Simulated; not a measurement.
# 57Fe Mössbauer parameters in FeBiO₃ under strain

Cell: a refined structure from the COD, relaxed with PBE at fixed cell and then changed (z compressed by 1 %, ions relaxed).

```xyz
10
Lattice="5.5769 0.0000 0.0000 -2.7883 4.8299 0.0000 -0.0001 -3.2192 4.5713" Properties=species:S:1:pos:R:3 pbc="T T T"
Fe    1.5630    1.4099    3.6149
Fe   -1.2254    3.0195    1.3293
Bi    4.3514   -0.2003    2.1569
Bi    1.5629   -1.8099    4.4425
O     3.2341    1.8983    2.7473
O     0.3046    2.6130    2.7471
O     0.0330    4.2225    0.4614
O     1.1503   -0.2814    2.7471
O    -0.8129    1.3282    0.4614
O     2.6803    3.5079    0.4616
```

Sites (sets of like atoms) are named by element and the number of their first atom in this list.

Level of theory: DFT, PBE, plane waves and PAW, scalar-relativistic, collinear spin, 420 eV cutoff, Γ-centred 7×8×7 k-points, Fermi–Dirac smearing 0.02 eV. Start moments as typed (μB): 5 on each Fe, none on the rest. The program fits them to the shells of the files, so those used differ somewhat.

Isomer shifts (against α-Fe) follow from the electron density at the nucleus, δ = α(ρ − ρ₀), with α = -0.366 mm s⁻¹ a₀³ and ρ₀ = 14904.00 a₀⁻³ from a line fitted to 10 measured compounds at this level of theory (rms miss 0.11 mm/s). ΔE_Q = ½eQV_zz(1 + η²/3)^½ with Q = 0.160 b for the 14.4 keV state. B_c is the Fermi-contact field along the atom's own moment; orbital and dipolar fields are not included.

(1) Where do the absorption lines lie when the magnetic splitting is averaged out (above the ordering temperature, with the gradients of this state)?

(2) And the six lines of Fe from the contact field alone, leaving the quadrupole term aside?

## Answers

(1) Fe (2 atoms a cell): δ = 0.56, |ΔE_Q| = 0.45 mm/s, a doublet at 0.34 and 0.79 mm/s.

(2) With |B_c| = 33.8 T and nuclear moments 0.090604 and -0.15532 μN the lines lie at -4.90, -2.60, -0.30, 1.42, 3.72, 6.02 mm/s, in the ratio 3:2:1:1:2:3 for a powder. High-spin Fe(III) in oxides shows about 50 T, so a measured sextet would be far wider.

The moments were started parallel, and the run ended with some of them reversed. With these PAW files V_zz is typically within 2 to 3 % of all-electron values, but misses above 10 % occur on Fe. The magnetic order is the one that the run reached from its start moments, not necessarily the measured one. Semilocal functionals underestimate the core's spin polarisation, so contact fields of ionic iron come out too small in magnitude.

Time and hardware: the run behind this (10 atoms in its input) took 5.3 min of wall time on 4 threads of Intel Xeon Platinum 8488C (Sapphire Rapids), with a peak memory of 3.2 GiB. Command: `dft run input.yaml --threads 4 --pin off --max-ram 8192MiB --backend cpu --events-out ev --progress --plain --runs-dir out`. The host was shared, and the program was a development build.
